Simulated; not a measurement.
# ZrAs (zincblende): equation of state

Aim: the bulk modulus of ZrAs (zincblende) from energies at several volumes around the relaxed one. The cell was built by placing the elements on the sites of a structure type; the runs don't test whether it is the stable form.

Program: an electronic-structure code. Level of theory: DFT r²SCAN, scalar-relativistic, plane waves, PAW. These are calculated values, not measurements.

1 further run of the same task is left out (it didn't finish).

### Step 1. The starting structure

It takes space group F-43m (No. 216, cubic). Conventional cell: a = 6.037 Å, b = 6.037 Å, c = 6.037 Å, α = 90.00°, β = 90.00°, γ = 90.00°. Zr (site symmetry -43m) is surrounded by 4 As at 2.61 Å. As (site symmetry -43m) has 4 Zr at 2.61 Å as nearest neighbours.

As a file:

```xyz
2
Lattice="0.0000 3.0187 3.0187 3.0187 0.0000 3.0187 3.0187 3.0187 0.0000" Properties=species:S:1:pos:R:3 pbc="T T T"
Zr    0.0000    0.0000    0.0000
As    1.5093    1.5093    1.5093
```

This cell comes from an earlier session at r²SCAN: 27.508 Å³/atom at 0.00 GPa, on a 10×10×10 mesh.

Volume factors to run: 0.980, 1.020, 0.960, 1.040, 1.070.

### Step 2. At 0.980 of the relaxed volume

The input, input.yaml:

```yaml
crystal:
  lattice:
    - [0.0, 2.9984235077, 2.9984235077]
    - [2.9984235077, 0.0, 2.9984235077]
    - [2.9984235077, 2.9984235077, 0.0]
  atoms:
    - { symbol: Zr, position: [0.0, 0.0, 0.0] }
    - { symbol: As, position: [0.25, 0.25, 0.25] }
basis:
  ecutwfc: 500
  ecutrho_ratio: 4
kpoints:
  mp_grid: { grid: [10, 10, 10] }
hamiltonian:
  xc: r2scan
scf:
  occupations: { method: gaussian, width: 0.05 }
output:
  forces: true
  stress: true
  eigenvalues: true
```

Run with:

```
$ dft run input.yaml --threads 2 --pin off --max-ram 2662MiB --backend cpu --events-out ev --progress --plain --runs-dir out
```

After this run come: Volume × 1.020; Scaling the volume by 0.960; Volume × 1.040; At 1.070 of the relaxed volume.

What does the calculation give? Wanted: V0; B0; B0′; scatter of the fit.

As calculated:

| quantity | value |
| --- | --- |
| V0 | 27.508 Å³/atom |
| B0 | 80 GPa |
| B0′ | 4.0 |
| scatter of the fit | 0.001 meV/atom |

In words: A third-order Birch–Murnaghan fit puts the minimum at 27.51 Å³/atom with a bulk modulus of 80 GPa. One per cent of compression takes about 0.80 GPa. These are values at 0 K without zero-point motion.

Cost: 6 of the runs behind this (r2SCAN single point; inputs of 2 atoms) needed 5.8 to 33 s of wall time each (median 6.8 s), on 2 threads of Arm Neoverse V2. The hosts were shared, and the program was a development build.
